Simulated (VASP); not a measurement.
A run of VASP 6.6.1:

File INCAR:

```
SYSTEM = LiF
  PREC = Accurate
  ENCUT = 520
  EDIFF = 1E-6
  ISMEAR = 0
  SIGMA = 0.03
  LREAL = .False.
  LASPH = .True.
  NELM = 80
  ALGO = Normal
  ISIF = 2
  LWAVE = .False.
  LCHARG = .True.
  LDIPOL = .True.
  IDIPOL = 3
  DIPOL = 0.5 0.5 0.500
  GGA = PE
  IVDW = 12
  LVHAR = .True.
  LVACPOTAV = .True.
  KPAR = 4
```

Contents of KPOINTS:

```
regular mesh
0
Gamma
  9 9 1
  0 0 0
```

POSCAR

```
LiF                                     
1.0
    2.8172973000      0.0000000000      0.0000000000
    0.0000000000      2.8172973000      0.0000000000
    0.0000000000      0.0000000000     23.9606500000
  Li              F             
     6     6
Direct
     1.0000000000000000    1.0000000000000000    0.2913403936425315
     0.5000000000000000    0.5000000000000000    0.3738945264986335
     0.0000000000000000    0.0000000000000000    0.4581516983171026
     0.5000000000000000    0.5000000000000000    0.5418483016828973
     0.0000000000000000    0.0000000000000000    0.6261054735013665
     0.5000000000000000    0.5000000000000000    0.7086596063574684
     0.5000000000000000    0.5000000000000000    0.2883303163854783
     1.0000000000000000    1.0000000000000000    0.3741751026630247
     0.5000000000000000    0.5000000000000000    0.4580560664381005
     0.0000000000000000    0.0000000000000000    0.5419439335618994
     0.5000000000000000    0.5000000000000000    0.6258248973369752
     0.0000000000000000    1.0000000000000000    0.7116696836145220
```

Potentials or basis: VASP PAW PBE potentials, release 64 (Li_sv, F).

The run is started by

```bash
$ cat potpaw_PBE.64/Li_sv/POTCAR potpaw_PBE.64/F/POTCAR > POTCAR
$ mpirun -np 4 vasp_std > vasp.out
```

Hardware: 4 MPI ranks on Intel(R) Xeon(R) Platinum 8559C (Emerald Rapids), with other jobs on the host.

Task: How long does it take, and how much memory?

Result: Run time: 54 s on 4 MPI ranks on Intel(R) Xeon(R) Platinum 8559C (Emerald Rapids), on a shared host, peak memory 0.34 GiB a rank. Counts: scf iterations 23, k points 15.
